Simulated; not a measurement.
Charge transition levels of H started in the widest void in wurtzite ZnO

Supercell of 97 atoms (a = 9.690 Å, b = 11.189 Å, c = 10.429 Å, α = 90.00°, β = 90.00°, γ = 90.00°), the single k point (¼, ¼, ¼) without its symmetry partners, the program with PAW and plane waves, without spin–orbit coupling. Each charge state was relaxed with PBEsol; other functionals are single points on PBEsol atoms unless said otherwise; where several starts ran, each row takes the lowest. The valence top and gap of the host come from its small cell on a dense mesh, with the band extrema sought between the mesh points, lined up by the mean potential. Energies hold the monopole and alignment terms (assumed dielectric constant 8.3) and put the Fermi level at the host's valence top.

PBEsol (host gap 0.70 eV):

| charge | energy less that of q = +1 (eV) | moment (μB) | nearest atoms to the placed atom or the middle of the vacant sites (Å) |
| --- | --- | --- | --- |
| +1 | 0.000 | 0 (no spin) | O 0.99, Zn 2.15, Zn 2.17, O 2.17 |
| 0 | 2.642 | 1.0 | Zn 1.92, Zn 1.92, Zn 1.93, O 2.33 |
| −1* | 3.790 | 0 (no spin) | Zn 1.84, Zn 1.85, Zn 1.87, O 2.38 |

(1) Where do the PBEsol transition levels lie? A level (q/q′) is [E(q′) − E(q)]/(q − q′).

HSE06 (atoms relaxed with HSE06) (host gap 2.53 eV):

```
charge  energy less that of q = +1 (eV)  moment (μB)  nearest atoms to the placed atom or the middle of the vacant sites (Å)
    +1                            0.000  0 (no spin)                                        O 0.97, Zn 2.13, Zn 2.15, O 2.21
     0                            4.104          1.0                                       Zn 2.03, Zn 2.03, Zn 2.03, O 2.22
    −1                            6.335  0 (no spin)                                       Zn 1.84, Zn 1.85, Zn 1.86, O 2.38
```

(2) Where do the HSE06 (atoms relaxed with HSE06) transition levels lie? A level (q/q′) is [E(q′) − E(q)]/(q − q′).

HSE06 (host gap 2.53 eV):

| charge | energy less that of q = +1 (eV) | moment (μB) | nearest atoms to the placed atom or the middle of the vacant sites (Å) |
| --- | --- | --- | --- |
| +1 | 0.000 | 0 (no spin) | O 0.99, Zn 2.13, O 2.15, Zn 2.18 |
| 0 | 4.127 | 1.0 | Zn 1.92, Zn 1.92, Zn 1.93, O 2.33 |
| −1 | 6.352 | 0 (no spin) | Zn 1.85, Zn 1.85, Zn 1.86, O 2.38 |

(3) Where do the HSE06 transition levels lie? A level (q/q′) is [E(q′) − E(q)]/(q − q′).

r²SCAN (host gap 1.24 eV):

```tsv
charge	energy less that of q = +1 (eV)	moment (μB)	nearest atoms to the placed atom or the middle of the vacant sites (Å)
+1	0.000	0 (no spin)	O 0.99, Zn 2.13, O 2.15, Zn 2.18
0	2.878	1.0	Zn 1.92, Zn 1.92, Zn 1.93, O 2.33
−1	4.231	0 (no spin)	Zn 1.85, Zn 1.85, Zn 1.86, O 2.38
```

(4) Where do the r²SCAN transition levels lie? A level (q/q′) is [E(q′) − E(q)]/(q − q′).

(5) By HSE06 the formation energies against the elements at the valence top are -1.45 eV (q = +1), 2.67 eV (q = 0), 4.91 eV (q = −1). Which of these states is stable with the Fermi level 1.26 eV above the valence top?

* the charge sits partly or wholly in a band of the host, so this cell can't place a level with this state, and a match or miss with it says little.

A level within a few tenths of an eV of an edge may be shallow, or near the edge only because that functional's gap is too small. A cell of this size at one k point can't place a shallow carrier.

Semilocal functionals tend to spread a hole or an electron that a hybrid traps, and a hybrid on PBEsol atoms lacks the distortion that traps it.

Each state relaxed from few starts and may have missed a lower structure; the structure can change with the charge, also beyond the atoms listed.

By PBEsol the host's top filled band at this k point lies 0.10 eV below the valence top and its lowest empty band 0.96 eV above the conduction edge. A charge in those bands shifts the levels by as much, and the point-charge term doesn't apply to it.

A level outside the gap means that one of its two charge states isn't stable for a Fermi level in the gap, in this cell.

## Answers

(1) Among the charges computed, from the valence top: (+1/−1) at 1.89 eV (with a starred state), above the gap. The state 0 is never the lowest among those computed.

(2) Among the charges computed, from the valence top: (+1/−1) at 3.17 eV, above the gap. The state 0 is never the lowest among those computed.

(3) Among the charges computed, from the valence top: (+1/−1) at 3.18 eV, above the gap. The state 0 is never the lowest among those computed.

(4) Among the charges computed, from the valence top: (+1/−1) at 2.12 eV, above the gap. The state 0 is never the lowest among those computed.

(5) E(q) + q·E_F gives -0.19 eV (q = +1), 2.67 eV (q = 0), 3.65 eV (q = −1), so q = +1 (charges beyond the list could lie lower).

Cost: 23 of the runs behind this (inputs of 2 to 97 atoms) needed 1.5 s to 14 min of wall time each (median 10 s), on 7 to 8 threads of Arm Neoverse V2 (where recorded), plus one NVIDIA GB200 or GB300 GPU for 20 of the runs. For example: PBEsol single point (5 runs, 2 to 96 atoms), 1.5 to 24 s each on 7 to 8 threads, plus one NVIDIA GB300 GPU for 4 of the runs; r2SCAN single point (5 runs, 2 to 96 atoms), 1.6 to 39 s each on 7 to 8 threads, plus one NVIDIA GB300 GPU for 4 of the runs; HSE06 single point (5 runs, 2 to 96 atoms), 2.8 s to 14 min each on 7 to 8 threads, plus one NVIDIA GB300 GPU for 4 of the runs; PBEsol relaxation (2 runs, 97 atoms), 4.9 to 10 s each on one NVIDIA GB200 or GB300 GPU, with 8 threads; HSE06 relaxation (5 runs, 96 to 97 atoms), 32 s to 3.1 min each on one NVIDIA GB200 or GB300 GPU, with 8 threads. The times give a sense of scale, and aren't a controlled comparison. Some machines were shared, so the times are rough. The program was a development build.
